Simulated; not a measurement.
## SiO2 with Mn replacing Si: Gradients and hyperfine constants around a point defect

Defect: Mn replacing Si, neutral cell, 48 atoms; a supercell of SiO2 (cristobalite type, P4_12_12) built from a structure deposited in the COD, with the ions relaxed around the defect (PBE).

Space group C2 (No. 5); a = 13.9260, b = 14.0912, c = 9.9058 Å, β = 134.66°.

| site | Wyckoff | site symmetry | x | y | z |
| --- | --- | --- | --- | --- | --- |
| Mn | 2a | 2 | 0.0000 | 0.8425 | 0.0000 |
| Si2 | 2a | 2 | 0.5000 | 0.8615 | 0.0000 |
| Si3 | 4c | 1 | 0.7401 | 0.5934 | 0.4747 |
| Si5 | 4c | 1 | 0.9625 | 0.7467 | 0.6733 |
| Si6 | 4c | 1 | 0.4756 | 0.7519 | 0.7089 |
| Si7 | 4c | 1 | 0.2259 | 0.9922 | 0.1853 |
| Si8 | 4c | 1 | 0.7276 | 0.0086 | 0.2051 |
| Si9 | 4c | 1 | 0.2452 | 0.6561 | 0.9938 |
| Si11 | 2b | 2 | 0.5000 | 0.8930 | 0.5000 |
| Si12 | 2b | 2 | 0.0000 | 0.9054 | 0.5000 |
| O17 | 4c | 1 | 0.1246 | 0.9071 | 0.0338 |
| O18 | 4c | 1 | 0.6210 | 0.9261 | 0.0577 |
| O19 | 4c | 1 | 0.8592 | 0.6610 | 0.5314 |
| O20 | 4c | 1 | 0.3898 | 0.6547 | 0.6039 |
| O21 | 4c | 1 | 0.1178 | 0.7131 | 0.8043 |
| O22 | 4c | 1 | 0.6362 | 0.7312 | 0.8515 |
| O23 | 4c | 1 | 0.3824 | 0.9600 | 0.3198 |
| O24 | 4c | 1 | 0.8806 | 0.9732 | 0.3239 |
| O25 | 4c | 1 | 0.3042 | 0.5836 | 0.9393 |
| O26 | 4c | 1 | 0.8031 | 0.6018 | 0.9173 |
| O27 | 4c | 1 | 0.5679 | 0.8280 | 0.4496 |
| O28 | 4c | 1 | 0.0661 | 0.8390 | 0.4486 |
| O29 | 4c | 1 | 0.5603 | 0.7945 | 0.1785 |
| O30 | 4c | 1 | 0.0680 | 0.7740 | 0.2000 |
| O31 | 4c | 1 | 0.3050 | 0.5191 | 0.6878 |
| O32 | 4c | 1 | 0.7948 | 0.5334 | 0.6580 |

One atom of each set is listed; the run and its k-mesh use a cell of 48 atoms with edges of 9.91, 9.91, 9.91 Å.

Method: Kohn–Sham DFT, r2SCAN, plane waves and PAW, scalar-relativistic, collinear spin, 500 eV cutoff, Γ-centred 3×3×3 k-points, Fermi–Dirac smearing 0.01 eV. Start moments as typed (μB): 3 on each Mn, none on the rest.

V_zz is the principal component of the electric field gradient with the largest magnitude, η = (V_xx − V_yy)/V_zz and C_Q = eQV_zz/h.

Moments used: Q(55Mn) = 330.0 mb; Q(17O) = -25.58 mb. A dash for C_Q marks nuclei without such a moment.

A_iso = (2μ₀/3) g_e μB g_N μN ρ_s(0)/(2S h), the Fermi-contact part, from the all-electron spin density at the nucleus; none is given for heavy atoms that carry spin.

The last gradient column comes from a run on the pure host: its own cell of 12 atoms at the same lattice, r2SCAN, 6×6×4 k-points, ions relaxed with PBE. Small differences can come from the two k-meshes. The host run has forces up to 0.3 eV/Å, so its positions are off equilibrium and its gradients hang on them. Its pressure is -4 GPa.

Task: List the sites by distance from the defect with their parameters.

Result: The cell carries 3 unpaired electrons (S = 3/2).

```json
{"site": "Mn", "atoms alike": "1", "distance (Å)": "0.00", "V_zz (10²¹ V/m²)": "5.34", "η": "0.30", "C_Q (MHz)": "42.6", "V_zz (η) in the pure host": "Si -0.38 (0.69)", "m (μB)": "2.35", "A_iso (MHz)": "-92.0 (55Mn)"}
{"site": "O30", "atoms alike": "2", "distance (Å)": "1.76", "V_zz (10²¹ V/m²)": "6.85", "η": "0.29", "C_Q (MHz)": "-4.24", "V_zz (η) in the pure host": "9.38 (0.18)", "m (μB)": "0.03", "A_iso (MHz)": "-21.0 (17O)"}
{"site": "O17", "atoms alike": "2", "distance (Å)": "1.77", "V_zz (10²¹ V/m²)": "8.19", "η": "0.26", "C_Q (MHz)": "-5.07", "V_zz (η) in the pure host": "9.38 (0.18)", "m (μB)": "0.04", "A_iso (MHz)": "-4.4 (17O)"}
{"site": "Si7", "atoms alike": "2", "distance (Å)": "3.10", "V_zz (10²¹ V/m²)": "0.45", "η": "0.64", "C_Q (MHz)": "–", "V_zz (η) in the pure host": "-0.38 (0.69)", "m (μB)": "0.00", "A_iso (MHz)": "-6.4 (29Si)"}
{"site": "Si5", "atoms alike": "2", "distance (Å)": "3.19", "V_zz (10²¹ V/m²)": "-0.52", "η": "0.35", "C_Q (MHz)": "–", "V_zz (η) in the pure host": "-0.38 (0.69)", "m (μB)": "0.00", "A_iso (MHz)": "-15.5 (29Si)"}
{"site": "O31", "atoms alike": "2", "distance (Å)": "3.36", "V_zz (10²¹ V/m²)": "9.55", "η": "0.22", "C_Q (MHz)": "-5.91", "V_zz (η) in the pure host": "9.38 (0.18)", "m (μB)": "0.00", "A_iso (MHz)": "0.2 (17O)"}
{"site": "O29", "atoms alike": "2", "distance (Å)": "5.84", "V_zz (10²¹ V/m²)": "9.21", "η": "0.23", "C_Q (MHz)": "-5.70", "V_zz (η) in the pure host": "9.38 (0.18)", "m (μB)": "0.00", "A_iso (MHz)": "0.0 (17O)"}
{"site": "Si2", "atoms alike": "1", "distance (Å)": "6.78", "V_zz (10²¹ V/m²)": "0.19", "η": "0.27", "C_Q (MHz)": "–", "V_zz (η) in the pure host": "-0.38 (0.69)", "m (μB)": "0.00", "A_iso (MHz)": "0.0 (29Si)"}
```

The nearest sites are listed, then the nearest (where missing) and the farthest of each element: 8 of 26 sites, with |V_zz| up to 9.69 on the others.

Against the pure host, among the host's own atoms, the gradient tensor moves most on O30 at 1.76 Å, by 3.93 along its most changed direction (V_zz from 9.38 to 6.85); on Si2, the farthest listed (6.78 Å), it moves by 0.36. On Si7 and Si2 the largest value lies along another axis than in the host, so the two V_zz can't be compared directly.

The impurity has 4 O at 1.76–1.77 Å.

The defect repeats with the cell of 48 atoms, so it feels its images. O29 and Si2 lie about as near to a second image as to the first, so V_zz and η there (zeros too) aren't those beside a lone defect. The relaxation keeps the site symmetry 2 of the start, so the impurity can move only along its axis; a start off the site could end lower. The program didn't check the stability of this electronic state in full, so a lower one may lie near. At these positions the forces reach 0.4 eV/Å with r2SCAN. Semilocal functionals spread defect spins too far and underestimate core polarisation. Measured constants also hold orbital terms, which on transition-metal ions can be as large as the contact part and opposite in sign. On Mn A_iso is a small difference of large parts, and can be wrong severalfold and even in sign.

Hardware: 4 threads of AMD EPYC 9R14 (Zen 4) (x86_64; 16 cores open to the job, memory cap 10.0 GiB, no GPU), a shared host with a load of 0.3 a core. Wall time 3.9 min, CPU time 15 min, peak memory 5.8 GiB.
